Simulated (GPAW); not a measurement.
Runs of GPAW 26.7.0 on CuO. It takes space group Pm-3m (No. 221, cubic). The conventional cell has a = 2.553 Å, b = 2.553 Å, c = 2.553 Å, α = 90.00°, β = 90.00°, γ = 90.00°. Around Cu (site symmetry m-3m) lie 8 O at 2.21 Å. Around O (site symmetry m-3m) lie 8 Cu at 2.21 Å. Measurements of this composition are mostly on another form, of space group No. 15.

```tsv
task	level	potentials or basis	spin	U	cell	k mesh	smearing	optimizer	fmax	max steps	eigensolver	gap on the mesh (eV)	pressure (GPa)	relaxed volume (Å³/atom)
relaxation of cell and atoms	PBEsol	PAW data sets generated in the run's folder for this functional, pw	off	-	relaxed	10 × 10 × 10	fermi-dirac 0.05 eV	BFGS	0.02 eV/Å	60	-	none	0.0	(b)
single point	PBE+U	GPAW PAW data sets (gpaw-data 1.2.1), pw	collinear, ferromagnetic start	Cu d U = 6 eV	as given	7 × 7 × 7	gaussian 0.05 eV	-	-	-	-	none	19.1	-
relaxation of cell and atoms	LDA	the program's PAW data sets (release 1.2.1) made for this functional, pw	off	-	relaxed	10 × 10 × 10	fermi-dirac 0.05 eV	BFGS	0.02 eV/Å	60	-	none	0.0	(a)
relaxation of cell and atoms	RPBE	the program's PAW data sets (release 1.2.1) made for this functional, pw	off	-	relaxed	10 × 10 × 10	fermi-dirac 0.05 eV	BFGS	0.02 eV/Å	60	-	none	0.0	9.54
relaxation of cell and atoms	BLYP	PAW data sets generated in the run's folder for this functional, pw	off	-	relaxed	10 × 10 × 10	fermi-dirac 0.05 eV	BFGS	0.02 eV/Å	60	davidson	none	0.0	9.61
```

Alike in all rows: cutoff (eV) 800.

Task: Estimate the missing entries.

Result: (a) 8.40; (b) 8.75.

Caveats: the real-space grid changes only in steps as the cell moves (some runs); an odd number of electrons without spin polarisation forces a metal (some runs); a magnetic or distorted state may lie lower (some runs); semilocal functionals often make such compounds metallic where correlation or magnetic order opens a gap, which also shifts bond lengths (some runs); the volume moved by over 15 % at a fixed basis, so the end points are rough (some runs).

A k mesh can miss the band edges.

A gap of «none» marks a metal or a gap under the smearing width.

Not every run made on this cell is shown here.

Wall times with 2 atoms in the input: PBE+U single point, 25 s; LDA cell relaxation, 54 s; PBEsol cell relaxation, 76 s; BLYP cell relaxation, 88 s; RPBE cell relaxation, 1.7 min. They ran on one thread of Arm Neoverse V1 or Intel Xeon Platinum 8375C (Ice Lake). Each time covers all that its run computed. The hosts were shared with other jobs, which can slow a run.
